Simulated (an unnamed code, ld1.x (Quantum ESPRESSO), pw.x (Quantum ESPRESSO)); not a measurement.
**From atom to crystal: PAW potential for Ag (Z = 47)**

silver (Ag), PAW, made with ld1.x (Quantum ESPRESSO) 7.5 (PBEsol, scalar-relativistic). Core [Kr], reference 4d10 5s1 5p0. Waves: 5s (bound): rcut 2.70, rcutus 2.95 bohr; 5s channel at 3.45 Ry: rcut 2.70, rcutus 2.95 bohr; 5p (bound, empty): rcut 2.00, rcutus 2.60 bohr; 5p channel at 0.35 Ry: rcut 2.00, rcutus 2.60 bohr; 4d (bound): rcut 1.40, rcutus 1.80 bohr; 4d channel at 1.1 Ry: rcut 1.40, rcutus 1.80 bohr. Local part: all-electron potential smoothed inside 2.90 bohr (lloc = -1). Core correction: Bessel-smoothed model core inside 1.75 bohr. Augmentation charge: BESSEL, radius 1.50 bohr.

Atomic tests: cutoffs needed: 35 Ry and 55 Ry (the cutoffs (Ry, on a coarse ladder) from which the occupation-weighted sum of valence levels, in a spherical-Bessel basis at the reference potential, stays within 10 and 1 mRy of its value at 400 Ry); ghost test: no extra level below or beside the all-electron valence levels (s, p, d, f tested) (spherical-Bessel basis up to 400 Ry, 20 bohr box); configuration tests: 1 of 7 tests not solved or not reliable.

Crystal test: fcc Ag in pw.x 7.5, no spin, 14³ k-points, Fermi–Dirac smearing 0.01 Ry, cutoffs 70/560 Ry. The reference is all-electron LAPW (unnamed code) with the same functional, mesh and smearing; V0 and B0 come from Birch–Murnaghan fits to the pressures at five volumes. Errors are pseudo minus all-electron; Δ is the rms difference of the E(V) curves that follow from these fits, minima aligned, over ±6 % about the mean V0. Mesh and smearing are coarse, so the numbers serve the comparison and aren't converged zero-temperature values; the lattice is a test structure that the element need not adopt.

```tsv
V (Å³/atom)	P all-electron (GPa)	P pseudo (GPa)
15.891	6.42	9.05
16.309	2.69	4.96
16.727	-0.47	1.52
17.145	-3.13	-1.39
17.563	-5.37	-3.84
```

All-electron: a0 = 4.054 Å (V0 = 16.66 Å³/atom), B0 = 118.5 GPa.

Pseudopotential: mean pressure error (GPa): +2.03; a0 (Å): 4.077; a0 error (%): +0.55; B0 error (%): -0.7; Δ (meV/atom): 7.2. The largest radius (2.95 bohr) exceeds half the bond length (2.71 bohr), so the spheres overlap, which is one possible source of error among others. This is a poor potential for the solid. Atomic configuration tests: 1 of 7 tests not solved or not reliable.

Task: At the middle volume, how do free energy and pressure move when the wave cutoff is lowered (ecutrho held at 560 Ry)?

Result:

```
cutoff (Ry)  shift of F (meV/atom)  shift of P (GPa)
         32                 +134.2             -6.39
         42                  +61.1             -1.44
         56                   +3.1             -0.05
```

Input at the middle volume:

```
&control
  calculation='scf', prefix='x', pseudo_dir='./', outdir='./tmp', tstress=.true., disk_io='none'
/
&system
  ibrav=0, nat=1, ntyp=1, ecutwfc=70, ecutrho=560, nbnd=13,
  occupations='smearing', smearing='fd', degauss=0.01
/
&electrons
  conv_thr=1e-09, mixing_beta=0.4, electron_maxstep=70
/
ATOMIC_SPECIES
Ag 1.0 Ag.UPF
CELL_PARAMETERS angstrom
  0.00000000 2.02984412 2.02984412
  2.02984412 0.00000000 2.02984412
  2.02984412 2.02984412 0.00000000
ATOMIC_POSITIONS crystal
Ag 0.0000 0.0000 0.0000
K_POINTS automatic
14 14 14 0 0 0
```

```bash
pw.x < Ag.scf.in > Ag.scf.out
```

Lines of the output:

```
Message from routine setup:
     using ibrav=0 with symmetry is DISCOURAGED, use correct ibrav instead
     lattice parameter (alat)  =       5.4247  a.u.
     unit-cell volume          =     112.8794 (a.u.)^3
     number of electrons       =        11.00
     number of Kohn-Sham states=           13
     kinetic-energy cutoff     =      70.0000  Ry
     charge density cutoff     =     560.0000  Ry
     scf convergence threshold =      1.0E-09
     Exchange-correlation= SLA  PW   PSX  PSC
     number of k points=   104  Fermi-Dirac smearing, width (Ry)=  0.0100
     iteration #  1     ecut=    70.00 Ry     beta= 0.40
     total energy              =    -350.27358721 Ry
     estimated scf accuracy    <       0.09292035 Ry
     iteration #  2     ecut=    70.00 Ry     beta= 0.40
     total energy              =    -350.28661473 Ry
     estimated scf accuracy    <       0.00055392 Ry
     iteration #  3     ecut=    70.00 Ry     beta= 0.40
     total energy              =    -350.28651503 Ry
     estimated scf accuracy    <       0.00033801 Ry
     iteration #  4     ecut=    70.00 Ry     beta= 0.40
     total energy              =    -350.28652369 Ry
     estimated scf accuracy    <       0.00004813 Ry
     iteration #  5     ecut=    70.00 Ry     beta= 0.40
     total energy              =    -350.28653755 Ry
     estimated scf accuracy    <       0.00000013 Ry
     iteration #  6     ecut=    70.00 Ry     beta= 0.40
     total energy              =    -350.28653769 Ry
     estimated scf accuracy    <       0.00000024 Ry
     iteration #  7     ecut=    70.00 Ry     beta= 0.40
     total energy              =    -350.28653772 Ry
     estimated scf accuracy    <          8.8E-09 Ry
     iteration #  8     ecut=    70.00 Ry     beta= 0.40
     the Fermi energy is    13.2838 ev
!    total energy              =    -350.28653772 Ry
     estimated scf accuracy    <          1.4E-10 Ry
     smearing contrib. (-TS)   =      -0.00121144 Ry
     The total energy is F=E-TS. E is the sum of the following terms:
     one-electron contribution =       1.86813225 Ry
     hartree contribution      =      12.74856943 Ry
     xc contribution           =     -23.64321020 Ry
     ewald contribution        =     -72.31361872 Ry
     one-center paw contrib.   =    -268.94519904 Ry
     convergence has been achieved in   8 iterations
          total   stress  (Ry/bohr**3)                   (kbar)     P=       15.22
     Message from routine punch:
     Nothing written, as per user request (disk_io='none')
```

The run at the middle volume (104 k-points, 8 iterations) took about 27 s on one core of a shared host (Neoverse-V1, 32 threads, 247 GiB, load 16).
